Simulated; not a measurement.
Theory: DFT PBE, scalar-relativistic, plane waves, PAW. Settings: cutoff 420 eV, Γ-centred meshes spaced at most about 0.3 Å⁻¹, and about 0.25 Å⁻¹ or finer for metals (2π included), Gaussian smearing. No spin polarisation.

All energies are static (0 K, no zero-point motion).

Two forms of Si3F were relaxed alike.

1.

```yaml
crystal:
  lattice:
    - [5.91829, 0.00000, 0.00000]
    - [-2.95915, 5.12539, 0.00000]
    - [0.00000, 0.00000, 3.74671]
  atoms:
    - { symbol: Si, position: [0.36289, 0.18145, 0.25000] }
    - { symbol: Si, position: [0.18145, 0.36289, 0.75000] }
    - { symbol: Si, position: [0.81855, 0.18145, 0.25000] }
    - { symbol: Si, position: [0.63711, 0.81855, 0.75000] }
    - { symbol: Si, position: [0.81855, 0.63711, 0.25000] }
    - { symbol: Si, position: [0.18145, 0.81855, 0.75000] }
    - { symbol: F, position: [0.33333, 0.66667, 0.25000] }
    - { symbol: F, position: [0.66667, 0.33333, 0.75000] }
```

2.

```yaml
crystal:
  lattice:
    - [5.15007, 0.00000, 0.00000]
    - [-2.57504, 4.46009, 0.00000]
    - [0.00000, 0.00000, 4.87514]
  atoms:
    - { symbol: Si, position: [0.42928, 0.42928, 0.25000] }
    - { symbol: Si, position: [0.00000, 0.42928, 0.75000] }
    - { symbol: Si, position: [0.57072, 0.00000, 0.25000] }
    - { symbol: Si, position: [0.57072, 0.57072, 0.75000] }
    - { symbol: Si, position: [0.00000, 0.57072, 0.25000] }
    - { symbol: Si, position: [0.42928, 0.00000, 0.75000] }
    - { symbol: F, position: [0.00000, 0.00000, 0.00000] }
    - { symbol: F, position: [0.00000, 0.00000, 0.50000] }
```

Question: Which form is favoured at zero pressure, and by what margin per atom?

Answer: They are level within the accuracy (under 1 meV/atom apart). Cell 1 has space group P6_3/mmc (No. 194), 14.2 Å³/atom and no gap on its mesh; cell 2 has space group P6_3/mcm (No. 193), 14.0 Å³/atom and no gap. Counting Si atoms around F (those within 1.25 times the shortest such distance or 1.15 times the sum of covalent radii, 1.27 where that leaves under three; a plus sign parts nearer from farther groups; the shortest distance is added where it exceeds 1.18 times the sum of covalent radii), cell 1 has F 6+6 from 2.4 Å and cell 2 has F 6 from 2.5 Å. Cell 2 holds Si–Si bonds in all directions (shortest 2.54 Å); in cell 1 the shortest Si–Si distance is 2.64 Å, near bonding range too. Both come from invented guesses. The lowest form computed isn't among them: it has the BiF3 (D0_3) type, space group Fm-3m (No. 225), 13.4 Å³/atom and lies 189 meV/atom below the best shown.

The k mesh leaves some 4 meV/atom of noise in the energy of each metallic cell. Cells relaxed within their symmetry can be saddle points. Some structure types and database cells were kept out of the candidates from the start, so a known form may be missing.
